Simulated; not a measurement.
# armchair graphene nanoribbon (N = 9, H edges): bands by functional and under strain

Wanted: the relaxed geometry and the bands of the armchair graphene nanoribbon (N = 9, H edges).

Calculated with an electronic-structure code; DFT PBE, plane waves, PAW; relaxation of a wire's period, in the first sound run; inputs show where later runs differ.

Most raw output is cut from this account.

### 1. Starting point

The cell holds 22 atoms: 18 C and 4 H. Its edges and angles: a = 18.691 Å, b = 7.000 Å, c = 4.260 Å, α = 90.0°, β = 90.0°, γ = 90.0°. Vacuum lies along a and b. The structure's axis is c.

### 2. Relaxation of atoms and period

Band widths follow the bond lengths, so the wire is relaxed first. The atoms and the third cell vector are free; the box across stays fixed as vacuum. A Fermi-Dirac smearing is set since the result may be a metal. The pressure printed is a third of the stress's trace over the whole box, vacuum included; only the stress along the axis is relaxed.

The input, input.yaml:

```yaml
crystal:
  lattice:
    - [18.691, 0.0, 0.0]
    - [0.0, 7.0, 0.0]
    - [0.0, 0.0, 4.26]
  atoms:
    - { symbol: C, position: [0.236833084, 0.5, 0.0] }
    - { symbol: C, position: [0.368421129, 0.5, 0.0] }
    - { symbol: C, position: [0.500009174, 0.5, 0.0] }
    - { symbol: C, position: [0.631597219, 0.5, 0.0] }
    - { symbol: C, position: [0.763185264, 0.5, 0.0] }
    - { symbol: C, position: [0.236833084, 0.5, 0.333333333] }
    - { symbol: C, position: [0.368421129, 0.5, 0.333333333] }
    - { symbol: C, position: [0.500009174, 0.5, 0.333333333] }
    - { symbol: C, position: [0.631597219, 0.5, 0.333333333] }
    - { symbol: C, position: [0.763185264, 0.5, 0.333333333] }
    - { symbol: H, position: [0.187255899, 0.5, 0.458920188] }
    - { symbol: H, position: [0.81276245, 0.5, 0.458920188] }
    - { symbol: C, position: [0.302627107, 0.5, 0.5] }
    - { symbol: C, position: [0.434215152, 0.5, 0.5] }
    - { symbol: C, position: [0.565803197, 0.5, 0.5] }
    - { symbol: C, position: [0.697391242, 0.5, 0.5] }
    - { symbol: C, position: [0.302627107, 0.5, 0.833333333] }
    - { symbol: C, position: [0.434215152, 0.5, 0.833333333] }
    - { symbol: C, position: [0.565803197, 0.5, 0.833333333] }
    - { symbol: C, position: [0.697391242, 0.5, 0.833333333] }
    - { symbol: H, position: [0.187255899, 0.5, 0.874413146] }
    - { symbol: H, position: [0.81276245, 0.5, 0.874413146] }
kpoints:
  mp_grid: { grid: [1, 1, 19] }
scf:
  occupations: { method: fermi_dirac, width: 0.05 }
hamiltonian:
  xc: pbe
relax:
  cell: { fix: [a, b, alpha, beta, gamma] }
  max_steps: 60
```

Run with:

```bash
> dft run input.yaml --threads 16 --pin off --max-ram 32768MiB --backend cpu --events-out ev --progress --plain --runs-dir out
```

Wall time 20 s (16 threads of Arm Neoverse N1, shared host); peak memory 2 GiB; 4.6 min of CPU time.

The steps of the relaxation:

| step | energy less that of the first step (eV) | largest force component (eV/Å) | pressure (GPa) | volume (Å³) |
| --- | --- | --- | --- | --- |
| 1 | 0.0000 | 2.2906 | 0.56 | 557.37 |
| 2 | -0.2021 | 0.6604 | 0.17 | 561.39 |
| 3 | -0.2194 | 0.0711 | 0.07 | 562.07 |
| 4 | -0.2196 | 0.0227 | 0.03 | 562.23 |
| 5 | -0.2197 | 0.0048 | 0.04 | 562.21 |
| 6* | -0.2247 | 0.0044 | 0.05 | 562.21 |

Relaxation steps marked * repeat the geometry before them on a plane-wave basis chosen anew for their cell, so energy and pressure can jump there.

Forces are held to the 8 operations that the run works with; a distortion that breaks them can't arise in this run.

| cell as run | before | after | change |
| --- | --- | --- | --- |
| c (Å) | 4.260 | 4.297 | +0.9 % |

The atoms that moved most (Å, along periodic axes as changes of fractional coordinates times the final cell, across vacuum about the mean position):

| atom | dx | dy | dz | length |
| --- | --- | --- | --- | --- |
| H11 | -0.011 | 0.000 | -0.055 | 0.056 |
| H12 | 0.011 | 0.000 | -0.055 | 0.056 |
| H21 | -0.011 | 0.000 | 0.055 | 0.056 |
| H22 | 0.011 | 0.000 | 0.055 | 0.056 |
| C1 | 0.020 | 0.000 | 0.030 | 0.036 |
| C6 | 0.020 | 0.000 | -0.030 | 0.036 |
| C5 | -0.020 | 0.000 | 0.030 | 0.036 |
| C10 | -0.020 | 0.000 | -0.030 | 0.036 |

Numbers from this step:

```
cell length along the wire : 4.297 Å
```

The cell's length comes to 4.297 Å with spin left out.

### 3. The wire at its relaxed period

This step: DFT PBE, plane waves, PAW; channels and complex bands of a perfect wire.

At the relaxed period the Bloch states of the perfect wire are found at each energy: those that move forward count the open channels, and those that decay describe how a disturbance dies away inside the wire itself. An energy step of 0.035 eV is under the 0.039 eV that the program asks for its thermal average at 300 K.

The input, input.yaml:

```yaml
crystal:
  lattice:
    - [18.691, 0.0, 0.0]
    - [0.0, 7.0, 0.0]
    - [0.0, 0.0, 4.2970084291]
  atoms:
    - { symbol: C, position: [0.23791053, 0.5, 0.00690582] }
    - { symbol: C, position: [0.367991555, 0.5, 7.7466e-05] }
    - { symbol: C, position: [0.5, 0.5, 0.999270138] }
    - { symbol: C, position: [0.632008445, 0.5, 7.7466e-05] }
    - { symbol: C, position: [0.76208947, 0.5, 0.00690582] }
    - { symbol: C, position: [0.23791053, 0.5, 0.326427514] }
    - { symbol: C, position: [0.367991555, 0.5, 0.333255868] }
    - { symbol: C, position: [0.5, 0.5, 0.334063195] }
    - { symbol: C, position: [0.632008445, 0.5, 0.333255868] }
    - { symbol: C, position: [0.76208947, 0.5, 0.326427514] }
    - { symbol: H, position: [0.186648736, 0.5, 0.446107672] }
    - { symbol: H, position: [0.813351264, 0.5, 0.446107672] }
    - { symbol: C, position: [0.30221811, 0.5, 0.498595388] }
    - { symbol: C, position: [0.434280331, 0.5, 0.500602438] }
    - { symbol: C, position: [0.565719669, 0.5, 0.500602438] }
    - { symbol: C, position: [0.69778189, 0.5, 0.498595388] }
    - { symbol: C, position: [0.30221811, 0.5, 0.834737946] }
    - { symbol: C, position: [0.434280331, 0.5, 0.832730896] }
    - { symbol: C, position: [0.565719669, 0.5, 0.832730896] }
    - { symbol: C, position: [0.69778189, 0.5, 0.834737946] }
    - { symbol: H, position: [0.186648736, 0.5, 0.887225661] }
    - { symbol: H, position: [0.813351264, 0.5, 0.887225661] }
kpoints:
  mp_grid: { grid: [1, 1, 19] }
  band_path: { path: ["Γ", Z], npoints: 50 }
scf:
  occupations: { method: fermi_dirac, width: 0.05 }
hamiltonian:
  xc: pbe
output:
  transmission:
    e_range: [-2, 2]
    de: 0.035
    kmesh: [1, 1]
    reduced_basis: true
    leads: [[0, 0]]
  dos: { e_range: [-5, 4] }
  write_potential: true
  write_density: true
  volumetric_format: npy
  elf: true
```

Elapsed: 33 min, on 16 threads; peak memory 22 GiB; 7.3 h of CPU time.

This step gave:

| Property | Result |
| --- | --- |
| channels at the energy nearest the Fermi level, one spin | 0 |
| conductance of the lead as this run defines it | 4.91e-7 G₀ |
| slowest decay in the lead at the energy nearest the Fermi level | 0.0633 Å⁻¹ |
| band gap | 0.7867 eV |

Open channels of the lead, one spin against energy, zero at the Fermi level:

energy (eV), open channels of the lead, one spin and a bar:
```
    -2.00       3.00 ##################
    -1.90       3.00 ##################
    -1.79       3.00 ##################
    -1.69       3.00 ##################
    -1.58       3.00 ##################
    -1.48       3.00 ##################
    -1.37       2.00 ############
    -1.23       2.00 ############
    -1.12       2.00 ############
    -1.02       1.00 ######
    -0.92       1.00 ######
    -0.81       1.00 ######
    -0.70       1.00 ######
    -0.60       1.00 ######
    -0.49       1.00 ######
    -0.39       0.00 
    -0.28       0.00 
    -0.18       0.00 
    -0.07       0.00 
    -0.01       0.00 
     0.07       0.00 
     0.17       0.00 
     0.28       0.00 
     0.38       0.00 
     0.48       1.00 ######
     0.59       1.00 ######
     0.69       1.00 ######
     0.80       1.00 ######
     0.91       1.00 ######
     1.01       1.00 ######
     1.11       1.00 ######
     1.22       2.00 ############
     1.36       3.00 ##################
     1.47       3.00 ##################
     1.57       3.00 ##################
     1.68       4.00 ########################
     1.78       4.00 ########################
     1.89       5.00 ##############################
     1.99       5.00 ##############################
```

The slowest values at each energy, most degenerate partners merged, listed up to 1.5 1/Å. Im kz of the slowest decaying states against energy, zero at the Fermi level:

| energy (eV) | decay 1 (Å⁻¹) | decay 2 (Å⁻¹) | decay 3 (Å⁻¹) | decay 4 (Å⁻¹) |
| --- | --- | --- | --- | --- |
| -2.0000 | 0.0848 | 0.373 | 0.392 | 0.399 |
| -1.7550 | 0.135 | 0.412 | 0.426 | 0.432 |
| -1.5100 | 0.166 | 0.430 | 0.448 | 0.466 |
| -1.2650 | 0.0925 | 0.186 | 0.445 | 0.467 |
| -0.9850 | 0.142 | 0.202 | 0.460 | 0.485 |
| -0.7400 | 0.156 | 0.210 | 0.251 | 0.472 |
| -0.4950 | 0.168 | 0.214 | 0.317 | 0.482 |
| -0.2500 | 0.0490 | 0.174 | 0.215 | 0.370 |
| -0.0050 | 0.0633 | 0.174 | 0.212 | 0.420 |
| 0.2400 | 0.0502 | 0.168 | 0.206 | 0.457 |
| 0.4850 | 0.157 | 0.195 | 0.434 | 0.454 |
| 0.7650 | 0.136 | 0.178 | 0.399 | 0.411 |
| 1.0100 | 0.105 | 0.157 | 0.240 | 0.359 |
| 1.2550 | 0.0421 | 0.128 | 0.309 | 0.485 |
| 1.5000 | 0.0816 | 0.238 | 0.503 | 0.512 |
| 1.7450 | 0.114 | 0.514 | 0.517 | 0.525 |

The electronic bands at the labelled points (eV, zero at the Fermi level):

| point | band 35 | band 36 | band 37 | band 38 | band 39 | band 40 | band 41 | band 42 |
| --- | --- | --- | --- | --- | --- | --- | --- | --- |
| Γ | -2.14 | -1.47 | -1.11 | -0.39 | 0.39 | 1.16 | 1.30 | 1.65 |
| halfway | -3.08 | -2.61 | -2.23 | -1.75 | 1.53 | 2.21 | 2.39 | 3.16 |
| Z | -4.00 | -3.11 | -2.89 | -2.39 | 1.81 | 2.53 | 2.71 | 4.16 |

ELF in the ca plane at fractional y = 0.500, with atoms of C and H within 0.2 Å of it. It is the smooth field of the valence electrons, not physical close to the nuclei.

Ten even steps from '_' (0.00 × 1e-1) to '@' (9.96 × 1e-1), each cell a mean:
```
____________________________
____________________________
..________::--::______..----
**::__..++@@@@%%==__::##@@@@
%%++--==##@@@@@@**__==@@@@@@
::++%%**::==##**::__..++##++
**======++####++++**++++**%%
**--..::++##**--++##**--++##
::++%%##--==**++::....==**++
**==++==++##%%**==++==++##%%
++::....==**++::++%%##--==**
--++%%**--++##**--..::++##++
++++**++++##%%**==----++%%##
++::__..==**==::++%%##::--**
==++****==**##**------++####
==++##**==++##**--::--++##**
++::....==**==::++%%##::--**
++++**++++##%%**======++####
--++%%**--++####--__::**##**
%%==..--##@@@@@@**__==@@@@@@
++..____==%%@@##--__..**%%%%
__________....__________....
____________________________
____________________________
```
Columns run along c (4.3 Å), rows up along a (18.7 Å). Atoms in or near the plane, at fractional coordinates: C at (0.01, 0.24), C at (0.00, 0.37), C at (0.00, 0.50), C at (0.00, 0.63), C at (0.01, 0.76), C at (0.33, 0.24), C at (0.33, 0.37), C at (0.33, 0.50), C at (0.33, 0.63), C at (0.33, 0.76), H at (0.45, 0.19), H at (0.45, 0.81), C at (0.50, 0.30), C at (0.50, 0.43) and more.

Electrostatic potential energy in the ca plane at fractional y = 0.500, with atoms of C and H within 0.2 Å of it. With pseudopotentials it is smooth inside the atoms' cores, unlike the true potential.

Ten even steps from '0' (-70 eV) to '9' (3 eV), each cell a mean:
```
99999999999999
99999999999999
99999999999999
99999989999999
78988647999845
02640158999962
67886544686445
78998621475225
03741148999862
57875555787555
89998610364014
14752258899862
46864456888754
89998510264004
35763357898764
24753257898863
89998510374004
46864456788654
13641258999963
89999747999856
99999999999999
99999999999999
99999999999999
99999999999999
```
Columns run along c (4.3 Å; values clipped at the 3rd and 97th percentile), rows up along a (18.7 Å). Atoms in or near the plane, at fractional coordinates: C at (0.01, 0.24), C at (0.00, 0.37), C at (0.00, 0.50), C at (0.00, 0.63), C at (0.01, 0.76), C at (0.33, 0.24), C at (0.33, 0.37), C at (0.33, 0.50), C at (0.33, 0.63), C at (0.33, 0.76), H at (0.45, 0.19), H at (0.45, 0.81), C at (0.50, 0.30), C at (0.50, 0.43) and more.

Valence density in the ca plane at fractional y = 0.500, with atoms of C and H within 0.2 Å of it. It is the smooth field of the valence electrons, not physical close to the nuclei.

Ten even steps from '_' (0.0 e/Å³) to '@' (1.9 e/Å³), each cell a mean:
```
____________________________
____________________________
____________________________
____________..__________....
==::::::==##%%==..____::####
@@@@@@@@@@@@##--..__..::**@@
**==----++%%@@##++++++##@@@@
==::..::--##@@%%##**##%%@@%%
@@%%%%%%@@@@%%==::....--##@@
**==--==**%%@@**==--==**%%@@
==::....--##@@@@%%%%%%@@@@%%
%%######%%@@%%==::..::--##@@
##++++++##@@@@**--::--++%%@@
--......--**@@@@@@%%@@@@@@%%
%%**++**##@@%%++--::::==##@@
%%##****%%@@%%++::..::==##@@
==::....--##@@@@%%%%%%@@@@%%
##**++++##@@@@**==----++%%@@
%%%%%%%%%%@@##--..____::**@@
--......::++**--..____::****
____________________________
____________________________
____________________________
____________________________
```
Columns run along c (4.3 Å), rows up along a (18.7 Å). Atoms in or near the plane, at fractional coordinates: C at (0.01, 0.24), C at (0.00, 0.37), C at (0.00, 0.50), C at (0.00, 0.63), C at (0.01, 0.76), C at (0.33, 0.24), C at (0.33, 0.37), C at (0.33, 0.50), C at (0.33, 0.63), C at (0.33, 0.76), H at (0.45, 0.19), H at (0.45, 0.81), C at (0.50, 0.30), C at (0.50, 0.43) and more.

By hand: a barrier of this wire, of length L, would pass T ∝ exp(−2κL) at this energy; with κ = 0.0633 Å⁻¹ one decade takes ln 10 / (2κ) = 18.2 Å.

At the computed energy nearest the Fermi level there are 0 channels a spin, and the thermal average gives 4.9e-7 G₀; the gap is 0.79 eV.

### 4. Another level of theory, level LDA, cutoff 420 eV

This step: DFT LDA, plane waves, PAW; bands of a perfect wire at the PBE geometry.

The atoms stay at the PBE geometry and the functional changes. At fixed atoms LDA and the gradient-corrected functionals usually give like bands; this run checks that. Against the first PBE run of this kind, the mesh along the wire has 14 points against 19.

input.yaml: that of step 3 with these lines changed.

```diff
@@ -29,3 +29,3 @@
 kpoints:
-  mp_grid: { grid: [1, 1, 19] }
+  mp_grid: { grid: [1, 1, 14] }
   band_path: { path: ["Γ", Z], npoints: 50 }
@@ -34,14 +34,2 @@
 hamiltonian:
-  xc: pbe
-output:
-  transmission:
-    e_range: [-2, 2]
-    de: 0.035
-    kmesh: [1, 1]
-    reduced_basis: true
-    leads: [[0, 0]]
-  dos: { e_range: [-5, 4] }
-  write_potential: true
-  write_density: true
-  volumetric_format: npy
-  elf: true
+  xc: lda
```

The job ended after 11 s (16 threads; peak memory 3 GiB; 2.8 min of CPU time).

This step gave:

| Item | Value |
| --- | --- |
| band gap | 0.7778 eV |

The electronic bands at the labelled points (eV, zero at the Fermi level):

| point | band 35 | band 36 | band 37 | band 38 | band 39 | band 40 | band 41 | band 42 |
| --- | --- | --- | --- | --- | --- | --- | --- | --- |
| Γ | -2.13 | -1.46 | -1.11 | -0.39 | 0.39 | 1.16 | 1.28 | 1.61 |
| halfway | -3.08 | -2.61 | -2.24 | -1.75 | 1.50 | 2.19 | 2.36 | 3.17 |
| Z | -4.00 | -3.11 | -2.89 | -2.38 | 1.76 | 2.49 | 2.66 | 4.13 |

The gap is 0.778 eV, against 0.787 eV under PBE at the relaxed period.

### 5. Levels at the same atoms, level RPBE, cutoff 420 eV

This step: DFT RPBE, plane waves, PAW; bands of a perfect wire at the PBE geometry.

input.yaml: that of step 4 with these lines changed.

```diff
@@ -34,2 +34,2 @@
 hamiltonian:
-  xc: lda
+  xc: rpbe
```

Run time: 12 s. Hardware: 16 threads; peak memory 3 GiB; 2.9 min of CPU time.

The gap is 0.790 eV, against 0.787 eV under PBE at the relaxed period.

### 6. Another level of theory, level r2SCAN, cutoff 500 eV

This step: DFT r2SCAN, plane waves, PAW; bands of a perfect wire at the PBE geometry.

The atoms stay at the PBE geometry and the functional changes. r2SCAN also reads the kinetic-energy density; it often gives larger moments and wider gaps than PBE, at a higher cost. Against the first PBE run of this kind, the cutoff is 500 eV against 420 and the mesh along the wire has 14 points against 19.

input.yaml: that of step 5 with these lines changed.

```diff
@@ -34,2 +34,2 @@
 hamiltonian:
-  xc: rpbe
+  xc: r2scan
```

Elapsed: 22 s, on 16 threads; peak memory 4.5 GiB.

The electronic bands at the labelled points (eV, zero at the Fermi level):

| point | band 35 | band 36 | band 37 | band 38 | band 39 | band 40 | band 41 | band 42 |
| --- | --- | --- | --- | --- | --- | --- | --- | --- |
| Γ | -2.28 | -1.57 | -1.19 | -0.42 | 0.42 | 1.24 | 1.39 | 1.77 |
| halfway | -3.27 | -2.79 | -2.38 | -1.87 | 1.64 | 2.36 | 2.56 | 3.41 |
| Z | -4.24 | -3.32 | -3.07 | -2.55 | 1.94 | 2.70 | 2.91 | 4.45 |

The gap is 0.847 eV, against 0.787 eV under PBE at the relaxed period.

### 7. Another level of theory, level HSE06, cutoff 420 eV

This step: DFT HSE06, plane waves, PAW; levels of a perfect wire at the PBE geometry.

The atoms stay at the PBE geometry and the functional changes. HSE06 mixes in a quarter of short-range exact exchange, which removes part of the self-interaction that closes gaps; it is dear, so the mesh is thinner and no path is run. Against the first PBE run of this kind, the mesh along the wire has 10 points against 19.

input.yaml: that of step 6 with these lines changed.

```diff
@@ -29,4 +29,3 @@
 kpoints:
-  mp_grid: { grid: [1, 1, 14] }
-  band_path: { path: ["Γ", Z], npoints: 50 }
+  mp_grid: { grid: [1, 1, 10] }
 scf:
@@ -34,2 +33,2 @@
 hamiltonian:
-  xc: r2scan
+  xc: hse06
```

The job ended after 36 s (16 threads; peak memory 7.8 GiB).

The gap is 1.06 eV, against 0.787 eV under PBE at the relaxed period.

### 8. Another level of theory, level PBE0, cutoff 420 eV

This step: DFT PBE0, plane waves, PAW; levels of a perfect wire at the PBE geometry.

The atoms stay at the PBE geometry and the functional changes. PBE0 keeps a quarter of exact exchange at all ranges, so it opens gaps further than HSE06. Against the first PBE run of this kind, the mesh along the wire has 10 points against 19.

input.yaml: that of step 7 with these lines changed.

```diff
@@ -33,2 +33,2 @@
 hamiltonian:
-  xc: hse06
+  xc: pbe0
```

Elapsed: 36 s, on 16 threads; peak memory 7.8 GiB.

The gap is 1.58 eV, against 0.787 eV under PBE at the relaxed period.

### 9. Side by side

Times are for 16 threads of Arm Neoverse N1, shared host. The series side by side:

| no. | level | band gap (eV) | time | memory (GiB) |
| --- | --- | --- | --- | --- |
| 1 | LDA | 0.7778 | 11 s | 3.0 |
| 2 | RPBE | 0.7903 | 12 s | 3.0 |
| 3 | r2SCAN | 0.8471 | 22 s | 4.5 |
| 4 | HSE06 | 1.061 | 36 s | 7.8 |
| 5 | PBE0 | 1.578 | 36 s | 7.8 |

(Part 1 of 2 ends here.)

[Logs are printed without paths, hosts, clocks, repeated set-up lines and the standing remarks that a program may print on its own settings, such as how far it seeks lower states.]

[Hosts, paths, dates, database ids (printed as entryN), source tags and the programs' standing remarks are cut or masked in the printed files.]
